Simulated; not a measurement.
Method: DFT PBE, scalar-relativistic, plane waves, PAW. Cutoff 420 eV, Γ-centred meshes of about 0.25 Å⁻¹ or finer for metals and 0.3 Å⁻¹ for insulators (2π included), Gaussian smearing. No spin polarisation.

All energies are static (0 K, no zero-point motion).

Two relaxed structures of La3NO2:

A.

```
La N O
1.0
     3.68576    0.00000    0.00000
    -1.84288    3.19196    0.00000
     0.00000    0.00000    9.01467
La N O
3 1 2
Direct
  0.33333 0.66667 0.16322
  0.66667 0.33333 0.83678
  0.00000 0.00000 0.50000
  0.00000 0.00000 0.00000
  0.33333 0.66667 0.65758
  0.66667 0.33333 0.34242
```

B.

```
La N O
1.0
    -1.84000    2.60462    5.52807
     1.84000   -2.60462    5.52807
     1.84000    2.60462   -5.52807
La N O
3 1 2
Direct
  0.50000 0.00000 0.50000
  0.16323 0.66323 0.50000
  0.83677 0.33677 0.50000
  0.00000 0.00000 0.00000
  0.66395 0.66395 0.00000
  0.33605 0.33605 0.00000
```

Problem. Which arrangement of the elements on these sites is preferred, and by what margin?

Solution. B is lower, by 8 meV/atom. The two share one framework of sites and differ in which element sits where. A has N and O ordered on rock salt sites, space group P-3m1 (No. 164), 17.7 Å³/atom and no gap on its mesh; B has N and O ordered on rock salt sites, space group Immm (No. 71), 17.7 Å³/atom and no gap. Counting N or O atoms around La (for each partner element, those within 1.25 times its shortest distance or 1.15 times the sum of covalent radii, where it is the nearest in units of that sum or under 1.3), A and B both have La 6. In A, La on a site of symmetry 3m has 3 N at 2.59 Å and 3 O at 2.67 Å; N has 6 La at 2.59 Å; around O lie 6 La at 2.56–2.67 Å; 1 more site not described. In B, La on a site of symmetry mmm has 4 O at 2.58 Å and 2 N at 2.60 Å; N has 6 La at 2.58–2.60 Å; around O lie 6 La at 2.58–2.65 Å; 1 more site not described. Both come from trial cells of a structure search.

For metals, differences of a few meV/atom aren't resolved. With atoms moved at random, A and B came back.

Wall-clock times, where recorded: PBE cell relaxation (2 runs, 6 atoms), 33 to 70 s each on one thread; PBE phonon run, 19 min on 3 threads. They ran on AMD EPYC 9R45 (Zen 5). Launch command of the longest: `dft run input.yaml --threads 3 --pin off --max-ram 7680MiB --backend cpu --events-out ev --progress --plain --runs-dir out`. Each time covers all that its run computed. The hosts were shared, and the program was a development build.
